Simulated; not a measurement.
# Settings compared: YAgAs2

The command:

```bash
dft run input.yaml --threads 1 --pin off --max-ram 2560MiB --backend cpu --events-out ev --progress --plain --runs-dir out
```

The input file (plane waves):

```yaml
crystal:
  lattice:
    - [2.780859, 2.81088, 0.0]
    - [2.780859, -2.81088, 0.0]
    - [0.0, 0.0, -10.191668]
  atoms:
    - { symbol: As, position: [0.25, 0.25, 0.0] }
    - { symbol: As, position: [0.75, 0.75, 0.0] }
    - { symbol: Ag, position: [0.25, 0.25, 0.5] }
    - { symbol: Ag, position: [0.75, 0.75, 0.5] }
    - { symbol: "Y", position: [0.25, 0.75, 0.76584] }
    - { symbol: "Y", position: [0.75, 0.25, 0.23416] }
    - { symbol: As, position: [0.25, 0.75, 0.3414] }
    - { symbol: As, position: [0.75, 0.25, 0.6586] }
  symmetry: { tolerance: 0.0003 }
kpoints:
  mp_grid: { grid: [5, 5, 2], shift: [0, 0, 0] }
magnetization:
  spin_polarized: false
scf:
  occupations: { method: fermi_dirac, width: 0.0109 }
hamiltonian:
  pseudopotentials: { kind: paw }
  xc: pbe
basis:
  ecutwfc: 420
output:
  forces: true
  stress: true
  eigenvalues: true
```

Origin of the cell: a known structure type with other elements, at an estimated volume, so it need not be a known compound.

Output of this run (shortened):

```
SCF iter   1: F=—  HF=-42308.166195 eV  Δρ=2.31e-3  dr2=1.90e-2  defer=13
SCF iter   2: F=—  HF=-42308.167625 eV  Δρ=1.23e-3  dr2=1.92e-3  defer=92
SCF iter   3: F=—  HF=-42308.168091 eV  Δρ=5.27e-4  dr2=3.41e-4  defer=38
SCF iter   4: F=—  HF=-42308.168227 eV  Δρ=1.49e-4  dr2=3.34e-5  defer=38
SCF iter   5: F=—  HF=-42308.168238 eV  Δρ=4.43e-5  dr2=3.04e-6  defer=38
SCF iter   6: F=—  HF=-42308.168239 eV  Δρ=1.43e-5  dr2=2.72e-7  defer=38
SCF iter   7: F=-42308.168239 eV  HF=-42308.168239 eV  Δρ=5.40e-6  dr2=3.39e-8
SCF 1 converged in 7 iterations: F = -42308.168239 eV  dr2 = 3.39e-8
SCF converged after 7 iterations
Free energy (F): -42308.168239 eV
Harris-Foulkes:  -42308.168239 eV  (|F-HF|=8.35e-9)
Internal energy: -42308.167349 eV  (E = F + TS)
E sigma→0 (E₀):  -42308.167794 eV
Entropy (-TS):   -0.000890 eV (-0.111 meV/atom)
Fermi energy:    13.656030 eV
--- Per-component energies (eV) ---
  E_band       = -1512.561838
  E_kinetic    = 2087.090914
  E_local      = -15526.038030  (includes V_loc(G=0)·N_el)
  E_nonlocal   = -2424.123764
  E_hartree    = 7772.791875
  E_xc         = -1041.136724
  E_vxc        = -1195.953368  (∫ρ·V_xc dr)
  E_paw        = -20794.491623  (= ΣΔE_a)
  E_vpaw       = 0.872402  (= ΣTr[D̂ρ^β])
  E_aug_tail   = 0.000647  (compensation charges beyond the density's cutoff)
  E_ewald      = -12382.260643
  E_smearing   = -0.000890  (= −TS)
  Σ components = -42308.168239   (vs F -42308.168239, Δ=0.00e0)
--- Forces (eV/Å), atoms counted from 1 ---
  atom   1  As     0.000000     0.000000     0.000000
  atom   2  As     0.000000     0.000000     0.000000
  atom   3  Ag     0.000000     0.000000    -0.000000
  atom   4  Ag     0.000000     0.000000     0.000000
  atom   5  Y      0.000000     0.000000    -0.535387
  atom   6  Y      0.000000     0.000000     0.535387
  atom   7  As     0.000000     0.000000     2.616754
  atom   8  As     0.000000     0.000000    -2.616754
  max |Σ_I F_I| component: 0.00e0 eV/Å
--- Stress (GPa, compression-positive) ---
        8.401516       0.000000       0.000000
        0.000000       6.844136       0.000000
        0.000000       0.000000       6.423218
  P = ⅓ Tr σ = 7.2230 GPa (72.230 kbar)
```

The same input was run again with these changes:

1. `scf.eigensolver.kind` default → davidson; `basis.precision` default → f64
2. `kpoints.mp_grid.grid` [5, 5, 2] → [8, 8, 3]; `scf.n_extra_bands` default → 16
3. `basis.xc_grid` default → 3; `scf.occupations.width` 0.0109 → 0.05
4. `kpoints.mp_grid.kspacing` default → 0.3; `scf.max_iter` default → 80

| run | end | SCF iterations | P (GPa) | max force component (eV/Å) | gap on mesh (eV) | moment (μB) | ΔE(σ→0) (meV/atom) |
| --- | --- | --- | --- | --- | --- | --- | --- |
| base | converged | 7 | 7.22 | 2.617 | none | – | 0 |
| 1 | converged | 7 | 7.22 | 2.617 | none | – | 0.00 |
| 2 | converged | 7 | 6.89 | 2.721 | none | – | -6.68 |
| 3 | converged | 8 | 7.20 | 2.615 | none | – | -0.03 |
| 4 | input refused | 0 | – | – | – | – | – |

Energies are compared only where functional, datasets, charge and starting cell are the same.

Caveats of the base run: the k mesh is coarse if the cell is a metal.

The base run ran for 7.1 s on 1 thread of Intel(R) Xeon(R) Platinum 8488C (Sapphire Rapids), on a shared host, peak memory 0.56 GiB, from the program's own first density.
